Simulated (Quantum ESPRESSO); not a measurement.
# CuO (P-6m2) in Quantum ESPRESSO: a series of runs, part 2 of 2

Quantum ESPRESSO 7.5.

**3. Single point, PBEsol, 9.06 Å³/atom**

Input file pw.in:

```
&CONTROL
  calculation = 'scf'
  prefix = 'pwscf'
  outdir = './tmp'
  pseudo_dir = './pseudo'
  tprnfor = .true.
  tstress = .true.
  disk_io = 'nowf'
/
&SYSTEM
  ibrav = 0
  nat = 2
  ntyp = 2
  ecutwfc = 56
  ecutrho = 448
  nbnd = 19
  occupations = 'smearing'
  smearing = 'fd'
  degauss = 0.00367493
/
&ELECTRONS
  conv_thr = 4d-10
  electron_maxstep = 120
  mixing_beta = 0.5
/
ATOMIC_SPECIES
Cu    63.5460 cu_pbesol_v1.2.uspp.F.UPF
O     15.9990 o_pbesol_v1.2.uspp.F.UPF
CELL_PARAMETERS angstrom
   2.7784246776    0.0000000000    0.0000000000
  -1.3892123339    2.4061863546    0.0000000000
   0.0000000000    0.0000000000    2.7116048266
ATOMIC_POSITIONS crystal
Cu     0.0000000000    0.0000000000    0.0000000000
O      0.6666666667    0.3333333333    0.5000000000
K_POINTS automatic
11 11 10 0 0 0
```

Potentials or basis: GBRV 1.5 PBEsol.

Command:

```bash
$ OMP_NUM_THREADS=1 pw.x -in pw.in > pw.out
```

It took 26 s on 1 thread of Arm Neoverse V1, shared host; peak memory 0.14 GiB.

It converged, with:

| Item | Value |
| --- | --- |
| Free energy | -5927.1022 eV |
| Pressure | 2.3 GPa |
| Band gap on the k mesh | none (metal or under the smearing width) |

Caveat: an odd number of electrons without spin polarisation forces a metal; a magnetic or distorted state may lie lower; the run has no spin polarisation; semilocal functionals often make such compounds metallic where correlation or magnetic order opens a gap, which also shifts bond lengths.

**4. Single point, PBEsol, 9.26 Å³/atom**

Edit pw.in of step 3 so:

```diff
@@ -29,5 +29,5 @@
 CELL_PARAMETERS angstrom
-   2.7784246776    0.0000000000    0.0000000000
-  -1.3892123339    2.4061863546    0.0000000000
-   0.0000000000    0.0000000000    2.7116048266
+   2.7979916932    0.0000000000    0.0000000000
+  -1.3989958417    2.4231318872    0.0000000000
+   0.0000000000    0.0000000000    2.7307012645
 ATOMIC_POSITIONS crystal
```

Command:

```bash
$ OMP_NUM_THREADS=1 pw.x -in pw.in > pw.out
```

Wall time 25 s (1 thread of Arm Neoverse V1, shared host); peak memory 0.14 GiB.

Results (log left out):

| Item | Value |
| --- | --- |
| Free energy | -5927.1037 eV |
| Pressure | -1.9 GPa |
| Band gap on the k mesh | none (metal or under the smearing width) |

Caveat: an odd number of electrons without spin polarisation forces a metal; a magnetic or distorted state may lie lower; the run has no spin polarisation; semilocal functionals often make such compounds metallic where correlation or magnetic order opens a gap, which also shifts bond lengths.

**5. Single point, PBEsol, 9.45 Å³/atom**

Edit pw.in of step 4 so:

```diff
@@ -29,5 +29,5 @@
 CELL_PARAMETERS angstrom
-   2.7979916932    0.0000000000    0.0000000000
-  -1.3989958417    2.4231318872    0.0000000000
-   0.0000000000    0.0000000000    2.7307012645
+   2.8172887974    0.0000000000    0.0000000000
+  -1.4086443937    2.4398436697    0.0000000000
+   0.0000000000    0.0000000000    2.7495342821
 ATOMIC_POSITIONS crystal
```

Command:

```bash
$ OMP_NUM_THREADS=1 pw.x -in pw.in > pw.out
```

Wall time 24 s (1 thread of Arm Neoverse V1, shared host); peak memory 0.15 GiB.

Results (log left out):

- Free energy: -5927.0956 eV
- Pressure: -5.7 GPa
- Band gap on the k mesh: none (metal or under the smearing width)

Caveat: an odd number of electrons without spin polarisation forces a metal; a magnetic or distorted state may lie lower; the run has no spin polarisation; semilocal functionals often make such compounds metallic where correlation or magnetic order opens a gap, which also shifts bond lengths.

**6. Single point, PBEsol, 9.64 Å³/atom**

Edit pw.in of step 5 so:

```diff
@@ -29,5 +29,5 @@
 CELL_PARAMETERS angstrom
-   2.8172887974    0.0000000000    0.0000000000
-  -1.4086443937    2.4398436697    0.0000000000
-   0.0000000000    0.0000000000    2.7495342821
+   2.8363251100    0.0000000000    0.0000000000
+  -1.4181625500    2.4563296000    0.0000000000
+   0.0000000000    0.0000000000    2.7681127800
 ATOMIC_POSITIONS crystal
```

Potentials or basis: GBRV 1.5 PBEsol.

Command:

```bash
$ OMP_NUM_THREADS=1 pw.x -in pw.in > pw.out
```

It took 27 s on 1 thread of Arm Neoverse V1, shared host; peak memory 0.15 GiB.

The run converged. Its results:

| Item | Value |
| --- | --- |
| Free energy | -5927.0789 eV |
| Pressure | -9.0 GPa |
| Band gap on the k mesh | none (metal or under the smearing width) |

Caveat: an odd number of electrons without spin polarisation forces a metal; a magnetic or distorted state may lie lower; the run has no spin polarisation; semilocal functionals often make such compounds metallic where correlation or magnetic order opens a gap, which also shifts bond lengths.

**7. Single point, PBEsol, 9.84 Å³/atom**

Edit pw.in of step 6 so:

```diff
@@ -29,5 +29,5 @@
 CELL_PARAMETERS angstrom
-   2.8363251100    0.0000000000    0.0000000000
-  -1.4181625500    2.4563296000    0.0000000000
-   0.0000000000    0.0000000000    2.7681127800
+   2.8551092674    0.0000000000    0.0000000000
+  -1.4275546287    2.4725971575    0.0000000000
+   0.0000000000    0.0000000000    2.7864451870
 ATOMIC_POSITIONS crystal
```

Command:

```bash
$ OMP_NUM_THREADS=1 pw.x -in pw.in > pw.out
```

Run time: 31 s. Hardware: 1 thread of Arm Neoverse V1, shared host; peak memory 0.15 GiB.

It converged, with:

```
Free energy            : -5927.0548 eV
Pressure               : -11.9 GPa
Band gap on the k mesh : none (metal or under the smearing width)
```

Caveat: an odd number of electrons without spin polarisation forces a metal; a magnetic or distorted state may lie lower; the run has no spin polarisation; semilocal functionals often make such compounds metallic where correlation or magnetic order opens a gap, which also shifts bond lengths.

**8. Single point, PBEsol, 10.03 Å³/atom**

Edit pw.in of step 7 so:

```diff
@@ -29,5 +29,5 @@
 CELL_PARAMETERS angstrom
-   2.8551092674    0.0000000000    0.0000000000
-  -1.4275546287    2.4725971575    0.0000000000
-   0.0000000000    0.0000000000    2.7864451870
+   2.8736494575    0.0000000000    0.0000000000
+  -1.4368247237    2.4886534331    0.0000000000
+   0.0000000000    0.0000000000    2.8045394939
 ATOMIC_POSITIONS crystal
```

Command:

```bash
$ OMP_NUM_THREADS=1 pw.x -in pw.in > pw.out
```

Run time: 30 s. Hardware: 1 thread of Arm Neoverse V1, shared host; peak memory 0.15 GiB.

It converged, with:

* Free energy: -5927.0240 eV
* Pressure: -14.6 GPa
* Band gap on the k mesh: none (metal or under the smearing width)

Caveat: an odd number of electrons without spin polarisation forces a metal; a magnetic or distorted state may lie lower; the run has no spin polarisation; semilocal functionals often make such compounds metallic where correlation or magnetic order opens a gap, which also shifts bond lengths.

**9. Single point, PBEsol, 10.22 Å³/atom**

Edit pw.in of step 8 so:

```diff
@@ -29,5 +29,5 @@
 CELL_PARAMETERS angstrom
-   2.8736494575    0.0000000000    0.0000000000
-  -1.4368247237    2.4886534331    0.0000000000
-   0.0000000000    0.0000000000    2.8045394939
+   2.8919534507    0.0000000000    0.0000000000
+  -1.4459767203    2.5045051563    0.0000000000
+   0.0000000000    0.0000000000    2.8224032844
 ATOMIC_POSITIONS crystal
```

Potentials or basis: GBRV 1.5 PBEsol.

Command:

```bash
$ OMP_NUM_THREADS=1 pw.x -in pw.in > pw.out
```

It took 40 s on 1 thread of Arm Neoverse V1, shared host; peak memory 0.16 GiB.

The run converged. Its results:

```yaml
Free_energy: -5926.9873 eV
Pressure: -16.8 GPa
Band_gap_on_the_k_mesh: none (metal or under the smearing width)
```

Caveat: an odd number of electrons without spin polarisation forces a metal; a magnetic or distorted state may lie lower; the run has no spin polarisation; semilocal functionals often make such compounds metallic where correlation or magnetic order opens a gap, which also shifts bond lengths.

**10. Equation of state, PBEsol**

Potentials or basis: GBRV 1.5 PBEsol.

No new run: the results of the series are fitted here.

What came out:

* Equilibrium volume: 9.19 Å³/atom
* Bulk modulus at fixed shape and positions: 198 GPa
* Pressure derivative of the bulk modulus: 4.8

Energy against volume, from the lowest point:
| volume (Å³/atom) | energy (meV/atom) |
| --- | --- |
| 9.064 | 0.73 |
| 9.257 | 0.00 |
| 9.450 | 4.07 |
| 9.643 | 12.39 |
| 9.836 | 24.46 |
| 10.028 | 39.87 |
| 10.221 | 58.20 |

Caveat: the cell was scaled at fixed shape and fractional positions, which overstates the stiffness of a crystal with free parameters, most of all of layers and chains; the run has no spin polarisation.

**11. The reference run**

An earlier run on the cell as given: functional PBE; potentials or basis SSSP 1.3 efficiency PBE; cutoff 748 eV; density cutoff 5987 eV; k mesh 11 × 11 × 10; occupations fermi-dirac, width 0.05 eV; no spin polarisation.

- Pressure: -1.0 GPa
- Band gap on the k mesh: none (metal or under the smearing width)

**12. The runs side by side**

```csv
task,level,potentials or basis,cutoff (eV),gap on the mesh (eV),pressure (GPa)
band structure,PBEsol,GBRV 1.5 PBEsol,762,none,-9.0
equation of state,PBEsol,GBRV 1.5 PBEsol,762,-,-
single point,PBE,SSSP 1.3 efficiency PBE,748,none,-1.0
```

Alike in all rows: no spin polarisation; cell as given; k mesh 11 × 11 × 10; smearing fermi-dirac 0.05 eV.

Caveats: the run has no spin polarisation; an odd number of electrons without spin polarisation forces a metal (some runs); a magnetic or distorted state may lie lower (some runs); semilocal functionals often make such compounds metallic where correlation or magnetic order opens a gap, which also shifts bond lengths (some runs); the cell was scaled at fixed shape and fractional positions, which overstates the stiffness of a crystal with free parameters, most of all of layers and chains (some runs).

Absolute energies hang on the potentials; compare differences alone.
